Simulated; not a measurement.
input.yaml:

```yaml
crystal:
  lattice:
    - [0.0, 2.9594121183, 2.9594121183]
    - [2.9594121183, 0.0, 2.9594121183]
    - [5.9188242366, 5.9188242366, 0.0]
  atoms:
    - { symbol: Pa, position: [0.5, 0.5, 0.25], spin: 2.0 }
    - { symbol: As, position: [0.0, 0.0, 0.0] }
    - { symbol: Pa, position: [0.5, 0.5, 0.75], spin: -2.0 }
    - { symbol: As, position: [0.0, 0.0, 0.5] }
basis:
  ecutwfc: 420
  ecutrho_ratio: 4
kpoints:
  mp_grid: { grid: [4, 4, 4] }
hamiltonian:
  xc: pbe
  hubbard: { sites: [{ species: Pa, l: f, u_eff: 3.0 }] }
scf:
  occupations: { method: gaussian, width: 0.05 }
output:
  forces: true
  stress: true
  eigenvalues: true
  populations: true
  hubbard: { sites: [{ species: Pa, l: f }] }
magnetization:
  spin_polarized: true
```

The cell was built from a prototype; rock salt is the usual structure of such lanthanide and actinide compounds.

Q: Before reading the output: what should come out?

A: Pressure 0.3 GPa, gap on the mesh zero (metallic), site spin moments Pa 0.94, -0.94 μB (PBE+U, scalar-relativistic).

Output, machine lines left out:

```
As: projections on atomic orbitals take those of the free atom [Ar] 3d10 4s2 4p3, of charge +0.00 (hamiltonian.pseudopotentials.projection_atoms); the dataset's partial waves leave at most 1.7e-6 of an orbital's norm unspanned inside its sphere
band count auto-derived: 46, from the close of a first SCF at 36 (N_el = 56.0; filled up to band 28; 36 by the electrons, moments and atoms)
Pseudopotentials: kind: paw
Pseudopotential: Pa, paw, valence charge 13, recommended cutoff 420 eV (normal), Pa.paw
Pseudopotential: As, paw, valence charge 15, recommended cutoff 420 eV (normal), As.paw
Crystal: 4 atoms, lattice volume = 103.676 Å³
Basis set: ecut = 420 eV, 1973 PW (Γ), exchange–correlation on 60×60×120 points (8 copies of the dense FFT grid, shifted against one another)
Bands: 36, of which v1, the nominal top of the filled ones, is band 28 counted from 1 (27 counted from 0)
Symmetry: 12 space group operations
Space group: R-3m (ITA 166), of the structure as read, at distance tolerance 4.7e-5 Å
Magnetic group: BNS 166.102 (UNI 1332), of the structure as read, at distance tolerance 4.7e-5 Å
k-points: 13 of 64
Initial density: superposition of atomic densities (chi_scale 0.1, normalization cell)
Starting moments: Σ|m| = 4 μB on 2 of 4 sites
Starting magnetic order: antiferromagnet; a translation exchanges its spin sublattices: spin-degenerate at every k-point
Initial wavefunctions: pseudopotential atomic-orbital guess
Functional: x = pbe(κ = 0.804, μ = 0.21951), c = pbe(β = 0.06672)
```

SCF trace (energy estimate counted from the last row; the run made several SCF loops, for ionic steps, more bands or searches for a lower state, numbered loop.iteration):
```tsv
iteration	ΔE (eV)	density residual (eV)
1.1	0.175	7.40e0
1.2	0.859	2.94e0
1.3	1.287	4.35e-1
1.4	1.188	1.19e-1
1.5	1.096	5.61e-2
1.6	0.993	7.36e-3
1.7	0.898	1.46e-2
1.8	0.814	6.83e-2
1.9	0.706	2.88e-1
1.10	0.559	7.85e-1
1.11	0.379	1.35e0
1.12	0.211	2.37e0
1.13	0.033	3.01e0
…	…	…
5.1	0.000	6.30e-9
5.2	1.5e-04	9.41e-6
5.3	1.0e-06	1.22e-6
5.4	0.000	5.77e-9
```

```
SCF converged after 2 iterations
Stability not told: the SCF's own minimisation came to no verdict on its close; the lowest value that the minimisation read is 1.1e-2 (residual 7.4e-5): no lower mode is shown, and none is ruled out
Magnetization: 0.0000 μB (28.0000 up, 28.0000 down)
Absolute magnetization: 2.2808 μB (∫|ρ↑−ρ↓|, with the PAW one-centre terms)
Per-site moments (μB) at R_I (Å): [(0.94204, 1.22076), (0.00000, 1.22076), (-0.94204, 1.22076), (0.00000, 1.22076)]
Free energy (F): -37009.100498 eV
E sigma→0 (E₀):  -37009.098851 eV
Entropy (-TS):   -0.003294 eV (-0.824 meV/atom)
Fermi energy:    14.379664 eV
--- Per-component energies (eV) ---
  E_band       = -388.736680
  E_kinetic    = 698.104892
  E_local      = -4330.497010  (includes V_loc(G=0)·N_el)
  E_nonlocal   = -956.551015
  E_hartree    = 2228.237633
  E_xc         = -626.824239
  E_vxc        = -512.641330  (∫ρ·V_xc dr)
  E_hubbard    = 1.652681  (on-site DFT+U / exact-exchange correction)
  E_vhub       = -1.187628  (the Hubbard potential's part of the band-sum identity)
  E_paw        = -28594.469291  (= ΣΔE_a)
  E_vpaw       = 257.557204  (= ΣTr[D̂ρ^β])
  E_aug_tail   = 0.000020  (compensation charges beyond the density's cutoff)
  E_ewald      = -5428.750875
  E_smearing   = -0.003294  (= −TS)
--- Forces (eV/Å), atoms counted from 1 ---
  atom   1  Pa     0.00000000     0.00000000     0.00000000
  atom   2  As     0.00000672     0.00003761    -0.00003761
  atom   3  Pa     0.00000000     0.00000000     0.00000000
  atom   4  As    -0.00000672    -0.00003761     0.00003761
--- Stress (GPa, compression-positive) ---
        0.062209       0.852862      -0.852862
        0.852880       0.407219       0.047656
       -0.852880       0.047656       0.407219
  P = ⅓ Tr σ = 0.2922 GPa (2.922 kbar)
--- Band table (eV; the first three rows and the last of 48) ---
  k-point 0 ↑: bands = ["-28.5674", "-28.0305", "-20.9516", "-20.9508", "-20.9507", "-20.9496", "-20.9339", "-20.9330", "-20.9297", "-20.9287", "-20.9263", "-20.9259", "-5.4018", "-4.8589", "-4.8526", "-4.5659", "-4.4097", "-4.4075", "2.4942", "4.5090", "8.9048", "10.8031", "10.8353", "12.0910", "12.8336", "12.8962", "13.8138", "14.2489", "14.2951", "14.3060", "15.3062", "15.3660", "15.4207", "15.5140", "15.6276", "15.6951", "15.8773", "16.0108", "16.3011", "16.3834", "16.4104", "16.5475", "16.8994", "17.3466", "17.4426", "17.5572"]
  k-point 1 ↑: bands = ["-28.5672", "-28.0306", "-20.9515", "-20.9509", "-20.9505", "-20.9498", "-20.9337", "-20.9331", "-20.9295", "-20.9288", "-20.9262", "-20.9260", "-5.3272", "-4.8587", "-4.8524", "-4.6673", "-4.4104", "-4.4083", "2.7590", "4.1569", "9.3914", "10.9981", "11.0056", "11.9336", "12.0037", "12.3399", "13.3804", "14.3205", "14.4919", "14.5411", "14.9602", "15.4679", "15.5326", "15.5574", "15.7470", "15.8037", "15.9767", "16.0587", "16.2801", "16.4009", "16.4360", "16.8927", "16.9212", "16.9978", "17.0987", "17.4745"]
  k-point 2 ↑: bands = ["-28.5671", "-28.0308", "-20.9512", "-20.9512", "-20.9502", "-20.9501", "-20.9334", "-20.9334", "-20.9292", "-20.9292", "-20.9261", "-20.9261", "-5.2206", "-4.8585", "-4.8522", "-4.8003", "-4.4111", "-4.4091", "3.4199", "3.4209", "10.5248", "10.6087", "11.3893", "11.5377", "11.5383", "11.5731", "13.1136", "14.4751", "14.4849", "14.9836", "14.9964", "15.0620", "15.1730", "15.5997", "15.9044", "15.9353", "16.0764", "16.1909", "16.2444", "16.4424", "16.5697", "16.6360", "16.6790", "17.0088", "17.1504", "17.2706"]
  k-point 23 ↓: bands = ["-28.5520", "-28.0146", "-20.9510", "-20.9503", "-20.9501", "-20.9471", "-20.9333", "-20.9331", "-20.9293", "-20.9292", "-20.9256", "-20.9254", "-5.2841", "-5.1014", "-5.0831", "-4.8377", "-4.6447", "-4.5566", "3.6310", "3.9662", "9.6346", "10.5555", "11.0366", "11.6486", "11.7000", "11.7556", "12.7712", "14.8204", "15.0464", "15.0630", "15.3954", "15.6222", "15.7765", "15.9338", "15.9827", "16.0853", "16.1478", "16.2365", "16.3205", "16.4418", "17.0347", "17.4136", "17.4601", "17.5403", "17.7523", "17.9845"]
--- Löwdin populations: 4 sites ---
  site symbol       q [e]    m [muB]
     0     Pa     12.9474     1.1193
     1     As     15.0109     0.0000
     2     Pa     12.9473    -1.1193
     3     As     15.0109     0.0000
--- Occupation matrices: 2 shells (run DFT+U table (all-electron-ortho-atomic); ε = 2.00e-2, under-converged) ---
  Pa0 f_5F up     Tr n = 1.2505  λ = 0.017 0.036 0.038 0.058 0.059 0.082 0.959
  Pa0 f_5F dn     Tr n = 0.2472  λ = 0.014 0.024 0.027 0.030 0.048 0.051 0.053
  Pa2 f_5F up     Tr n = 0.2472  λ = 0.014 0.024 0.027 0.030 0.048 0.051 0.053
  Pa2 f_5F dn     Tr n = 1.2505  λ = 0.017 0.036 0.038 0.058 0.059 0.082 0.959
```

It took about 7 core-minutes on a shared host.

Total energies depend on the potentials used, so only differences within one code and one set of settings carry meaning.

Open d and f shells can converge to several self-consistent states; this is the one that the run reached. No spin–orbit coupling, a notable omission for heavy elements. The order of the orbitals lowers the symmetry: the run keeps 4 of the 12 point operations that the cell and its moments have. Site moments are of spin, integrated over atomic spheres. Outside insulating oxides and halides a U of this size tends to overlocalise the f electrons and swell the cell by several per cent or more; the magnetism that it makes in a metal isn't a prediction either. The antiparallel order was set by the start and isn't a prediction. The k-mesh is coarse, so small energy differences aren't converged.
